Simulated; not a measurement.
An added Li started as a split pair with an O atom in cubic perovskite BaZrO3, 41 atoms, charge 0

Level of theory: DFT, PBEsol, PAW, plane waves.

Command:

```sh
dft run in.yaml --threads 8 --pin off --max-ram 13300MiB --runs-dir r --events-out ev --progress --plain
```

The input less its lattice and atoms (starting moments on atoms near the defect: 1 μB in all):

```yaml
crystal:
  symmetry: { detect: false }
kpoints:
  mp_grid: { grid: [1, 1, 1], shift: [0.25, 0.25, 0.25] }
hamiltonian:
  xc: pbesol
magnetization:
  spin_polarized: true
scf:
  occupations: { method: fermi_dirac, width: 0.01 }
relax:
  f_tol: 0.03
  max_steps: 80
  escape_saddle: false
  adjacent_minimum: "off"
output:
  forces: true
  eigenvalues: true
  populations: true
```

Start:

```
Ba Zr O Li
1.0
     8.36196    0.00000    0.00000
     0.00000    8.36196    0.00000
     0.00000    0.00000    8.36196
Ba Zr O Li
8 8 24 1
Direct
  0.00305 0.99874 0.00115
  0.00108 0.99629 0.49727
  0.99785 0.50310 0.00206
  0.99947 0.50079 0.50014
  0.50072 0.99948 0.00008
  0.49999 0.99992 0.49842
  0.50063 0.49606 0.99743
  0.49449 0.50328 0.49651
  0.25518 0.25198 0.24882
  0.25279 0.25107 0.75073
  0.25219 0.75004 0.25018
  0.24913 0.75346 0.74644
  0.75149 0.24778 0.24664
  0.74581 0.25074 0.75419
  0.75181 0.75011 0.25036
  0.75123 0.74569 0.75321
  0.24966 0.24824 0.00568
  0.16386 0.16111 0.50055
  0.24583 0.75197 0.99957
  0.25058 0.75363 0.50153
  0.75182 0.25244 0.00283
  0.74812 0.24546 0.50219
  0.75317 0.74836 0.99797
  0.75164 0.74943 0.50490
  0.99855 0.24791 0.24858
  0.00545 0.25500 0.74899
  0.99940 0.74764 0.24990
  0.00095 0.74809 0.74801
  0.49935 0.25095 0.25070
  0.50124 0.24907 0.75344
  0.49961 0.74918 0.24560
  0.50253 0.75156 0.74756
  0.25119 0.99479 0.24925
  0.25070 0.99951 0.75145
  0.24714 0.49951 0.24779
  0.24903 0.49970 0.75225
  0.74944 0.99959 0.25200
  0.75107 0.00048 0.74714
  0.74958 0.49981 0.25061
  0.74828 0.49969 0.74865
  0.34063 0.33757 0.50126
```

Steps:

```tsv
step	energy less the first (eV)	largest force component (eV/Å)
start	0.000	8.451
1	-3.907	4.383
2	-5.625	1.574
3	-6.596	0.639
4	-7.020	0.632
5	-7.293	0.385
6	-7.465	0.348
7	-7.595	0.211
8	-7.666	0.273
9	-7.686	0.084
10	-7.693	0.056
11	-7.694	0.086
12	-7.729	0.133
13	-7.764	0.061
14	-7.780	0.009
```

A structure on the way, about -7.59 eV from the start:

```
Ba Zr O Li
1.0
     8.36196    0.00000    0.00000
     0.00000    8.36196    0.00000
     0.00000    0.00000    8.36196
Ba Zr O Li
8 8 24 1
Direct
  0.99320 0.99664 0.00134
  0.99369 0.99259 0.50050
  0.99357 0.50061 0.00065
  0.00101 0.49835 0.49895
  0.49493 0.99442 0.99927
  0.50589 0.97309 0.49824
  0.49860 0.50639 0.99699
  0.51704 0.54631 0.49710
  0.23936 0.24668 0.24591
  0.23799 0.24573 0.75561
  0.24719 0.74712 0.24841
  0.24666 0.74654 0.75042
  0.74149 0.25133 0.25182
  0.74130 0.25053 0.74805
  0.75254 0.75222 0.24536
  0.75242 0.75189 0.75339
  0.27148 0.26377 0.00071
  0.21430 0.22300 0.50086
  0.24407 0.72408 0.99979
  0.25583 0.76557 0.49985
  0.70776 0.24967 0.00061
  0.77142 0.25176 0.50064
  0.75499 0.75163 0.99932
  0.74494 0.75316 0.49997
  0.99125 0.25011 0.22391
  0.99158 0.25270 0.77830
  0.99892 0.75019 0.25462
  0.99876 0.74591 0.74484
  0.48951 0.25035 0.29611
  0.48950 0.24554 0.70759
  0.49901 0.75065 0.24546
  0.49866 0.75250 0.75327
  0.24647 0.99746 0.22836
  0.24284 0.99725 0.77270
  0.24550 0.49590 0.27171
  0.24895 0.49534 0.72726
  0.74395 0.00132 0.25093
  0.74761 0.00106 0.75018
  0.74459 0.50128 0.24871
  0.74127 0.50067 0.75097
  0.42568 0.26786 0.50341
```

End:

```
Ba Zr O Li
1.0
     8.36196    0.00000    0.00000
     0.00000    8.36196    0.00000
     0.00000    0.00000    8.36196
Ba Zr O Li
8 8 24 1
Direct
  0.99545 0.00004 0.00105
  0.99262 0.99753 0.49993
  0.99301 0.49924 0.99890
  0.99606 0.50177 0.50013
  0.49421 0.99718 0.99831
  0.49360 0.95761 0.49811
  0.49444 0.50186 0.00210
  0.49572 0.54152 0.50244
  0.24455 0.25043 0.25024
  0.24449 0.24965 0.74984
  0.24082 0.75060 0.24661
  0.24089 0.74975 0.75350
  0.74388 0.24964 0.25032
  0.74377 0.24899 0.74980
  0.74791 0.74960 0.24666
  0.74801 0.74880 0.75363
  0.25135 0.23634 0.00042
  0.25788 0.26915 0.50042
  0.24324 0.76805 0.00037
  0.24516 0.73819 0.50028
  0.73720 0.26206 0.99961
  0.73028 0.23166 0.49966
  0.74610 0.73280 0.99983
  0.74387 0.76016 0.49982
  0.99460 0.23398 0.25467
  0.99379 0.26532 0.74557
  0.99469 0.77058 0.25007
  0.99416 0.72966 0.75026
  0.49462 0.27159 0.26566
  0.49373 0.22851 0.73429
  0.49461 0.73628 0.25002
  0.49418 0.76284 0.75032
  0.26213 0.00122 0.26558
  0.22572 0.99979 0.73620
  0.22631 0.50138 0.23422
  0.25992 0.49980 0.76630
  0.72796 0.99970 0.23475
  0.76150 0.99814 0.76425
  0.76299 0.49973 0.26245
  0.72665 0.49839 0.73551
  0.49367 0.24967 0.49993
```

Self-consistency was reached.

Time: 3.5 min of wall time on 8 threads of a Neoverse-V1 processor, on a host shared with other runs; peak host memory 1.7 GiB.

Question: How much energy did the relaxation gain, and which atom moved most?

Answer: 7.78 eV in 14 steps, from a start with small random displacements (neighbours that lie too close to an added atom are first pushed off) (the gain also holds any tilting of the ideal host); atom 41 (Li) moved 1.48 Å, the median atom 0.14 Å (drift of the whole cell removed).

The moment started at 1 μB and ended at 1.0 μB; no other spin state is shown. The program warned that the state may not be the lowest. The one k point has no symmetry partners, which can distort the end along one axis.
